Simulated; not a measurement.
Theory: DFT PBE, scalar-relativistic, plane waves, PAW. Several structures of IrF4 were relaxed, and the powder pattern of one of them was computed from 10° to 70° in 2θ (λ = 1.5406 Å; lines under 1 % are left out).

Cu Kα1 powder pattern (kinematic, no thermal factors).
| 2θ (°) | relative intensity |
| --- | --- |
| 24.47 | 100 |
| 34.88 | 8 |
| 43.07 | 44 |
| 50.16 | 25 |
| 56.58 | 19 |
| 62.55 | 3 |
| 68.22 | 25 |

Question: Which structure gives it?
1.

```
Ir F
1.0
    -3.14794    3.14794    3.76062
     3.14794   -3.14794    3.76062
     3.14794    3.14794   -3.76062
Ir F
2 8
Direct
  0.00000 0.00000 0.00000
  0.75000 0.25000 0.50000
  0.28027 0.97538 0.30489
  0.72538 0.92048 0.19511
  0.67048 0.97538 0.69511
  0.72538 0.53027 0.80489
  0.46973 0.27462 0.19511
  0.02462 0.71973 0.69511
  0.07952 0.27462 0.80489
  0.02462 0.32952 0.30489
```

2.

```
Ir F
1.0
    -2.56991    2.56991    2.56991
     2.56991   -2.56991    2.56991
     2.56991    2.56991   -2.56991
Ir F
1 4
Direct
  0.00000 0.00000 0.00000
  0.43331 0.43331 0.43331
  0.56669 0.00000 0.00000
  0.00000 0.00000 0.56669
  0.00000 0.56669 0.00000
```

3.

```
Ir F
1.0
     3.97119    0.00000    0.00000
     0.00000    3.97119    0.00000
     0.00000    0.00000    3.97119
Ir F
1 4
Direct
  0.50000 0.50000 0.50000
  0.50000 0.50000 0.00000
  0.50000 0.00000 0.50000
  0.00000 0.50000 0.50000
  0.00000 0.00000 0.00000
```

Answer: 2. Its strongest line, at 2θ = 24.47°, has d = λ/(2 sin θ) = 3.634 Å and is the (1 1 0) reflection of the conventional I-43m cell with a = 5.140 Å. The others have their strongest lines at 18.4° (1); 22.4° (3).

The cells needn't be stable.
